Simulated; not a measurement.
Method: DFT PBE, scalar-relativistic, plane waves, PAW. All cells share a 420 eV cutoff and Γ-centred k meshes spaced about 0.3 Å⁻¹ or finer (0.25 for metals, 2π included). These runs have no spin polarisation.

This relaxed Ti2GeS3 cell comes from a structure search over trial cells.

```
Ti Ge S
1.0
     3.30771    0.00000    0.00000
    -1.65385    2.86456    0.00000
     0.00000    0.00000   22.89770
Ti Ge S
4 2 6
Direct
  0.66667 0.33333 0.67929
  0.66667 0.33333 0.82071
  0.33333 0.66667 0.17929
  0.33333 0.66667 0.32071
  0.00000 0.00000 0.00000
  0.00000 0.00000 0.50000
  0.33333 0.66667 0.75000
  0.00000 0.00000 0.88441
  0.00000 0.00000 0.11559
  0.00000 0.00000 0.38441
  0.00000 0.00000 0.61559
  0.66667 0.33333 0.25000
```

Question: Is this structure dynamically stable?

Answer: As far as tested, yes. The phonons at Γ show no imaginary mode. (Phonon run: 12×12×2 k mesh, Gaussian smearing of 0.10 eV.) After random moves of the atoms it relaxes back. Other q points weren't tested. The optical modes at Γ run from 25 to 412 cm⁻¹. Ti has 6 S at 2.40–2.50 Å; Ge has 2 S at 2.65 Å and 6 Ge at 3.31 Å; S on a site of symmetry -6m2 is surrounded by 6 Ti at 2.50 Å; S on a site of symmetry 3m has 3 Ti at 2.40 Å and 1 Ge at 2.65 Å.

Phonons of metals hang on the k mesh and the smearing.

Wall-clock times, where recorded: PBE cell relaxation (12 atoms), 2.3 min on one thread; PBE phonon run, 11 min on 3 threads. They ran on AMD EPYC 7R43 (Zen 3). The times give a sense of scale, and aren't a controlled comparison. The hosts were shared with other jobs. The program was a development build.
